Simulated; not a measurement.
## CoO: magnetovolume behaviour

All numbers below come from DFT r2SCAN+U, scalar-relativistic, plane waves, PAW.

```
CELL_PARAMETERS angstrom
2.63144 0.00000 0.00000
0.00000 2.63144 0.00000
0.00000 0.00000 2.63144
ATOMIC_POSITIONS crystal
Co 0.00000 0.00000 0.00000
O 0.50000 0.50000 0.50000
```

The plane-wave cutoff is 500 eV. The Γ-centred k-mesh is 10×10×10, the occupation rule is Gaussian smearing, 0.02 eV and the U_eff on Löwdin-orthogonalised atomic d orbitals is Co 3.32 eV. The list of starting moments (μB, in atom order) is 3 0 and the check for lower electronic states after the SCF is asked for but not made.

The cell is scaled evenly at fixed fractional positions, V₀ being the volume of the cell shown; start: ferromagnetic. The states are those that the runs reached from these starts; a lower one can exist. Energies are extrapolated to zero smearing.

Site moments are spin moments in atom-centred spheres that scale with the neighbour distance.

| V/V₀ | E above lowest (meV/atom) | P (GPa) | cell moment (μB) | site moments (μB) |
| --- | --- | --- | --- | --- |
| 0.800 | ? | ? | ? | ? |
| 0.860 | 149.9 | 43.1 | 3.00 | Co +2.62, O +0.29 |
| 0.920 | ? | ? | ? | ? |
| 0.960 | 10.1 | 9.2 | 3.00 | Co +2.66, O +0.26 |
| 1.000 | 0.0 | 0.0 | 3.00 | Co +2.67, O +0.25 |
| 1.040 | 8.6 | -7.3 | 3.00 | Co +2.69, O +0.24 |
| 1.100 | 48.6 | -15.7 | 3.00 | Co +2.70, O +0.23 |
| 1.180 | 138.7 | -23.3 | 3.00 | Co +2.73, O +0.21 |

(1) Fill in the withheld rows.

Results:

(1) The withheld rows:

| V/V₀ | E above lowest (meV/atom) | P (GPa) | cell moment (μB) | site moments (μB) |
| --- | --- | --- | --- | --- |
| 0.800 | 348.2 | 74.9 | 3.00 | Co +2.59, O +0.31 |
| 0.920 | 43.4 | 20.5 | 3.00 | Co +2.64, O +0.27 |

This CsCl-type form isn't the usual stable structure of the compound.

Cost: 8 runs of about 1.4 core-minutes in all, on AMD EPYC 9R45 (Zen 5) (shared hosts).